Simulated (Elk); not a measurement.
# A metal with nuclear charge 37.26 (Rb–Sr)

In a virtual crystal each site holds one averaged atom with a fractional nuclear charge, a model of a random alloy or of doping without local disorder.

Elk 11.2.3 (with local patches), all-electron APW+lo, PBE, scalar-relativistic bands, R·Kmax = 7.5, lmax = 8, energies extrapolated to zero smearing, Fermi–Dirac smearing of 0.082 eV, spheres of 2.60 bohr, meshes bcc 10×10×10, fcc 10×10×10, hcp 10×10×5; all structures at 72.00 Å³/atom, hcp at c/a = 1.62. For eight real non-magnetic metals such differences agreed with a second LAPW code within 2 meV/atom on the same meshes, but the meshes themselves leave up to 10 meV/atom. N(EF) comes from the interpolated density of states. The volume was set, not relaxed.

```tsv
structure	E − E(bcc, no spin) (meV/atom)	N(EF), interpolated DOS (states/eV/atom)
bcc	0.0	1.05
fcc	1.0	1.04
hcp	1.0	0.99
```

Run times: 3 timed runs behind this took 11 to 36 s of wall time each, on one thread of Arm Neoverse V2. Launch command: `OMP_NUM_THREADS=1 elk`. The hosts were shared with other jobs, which can slow a run.
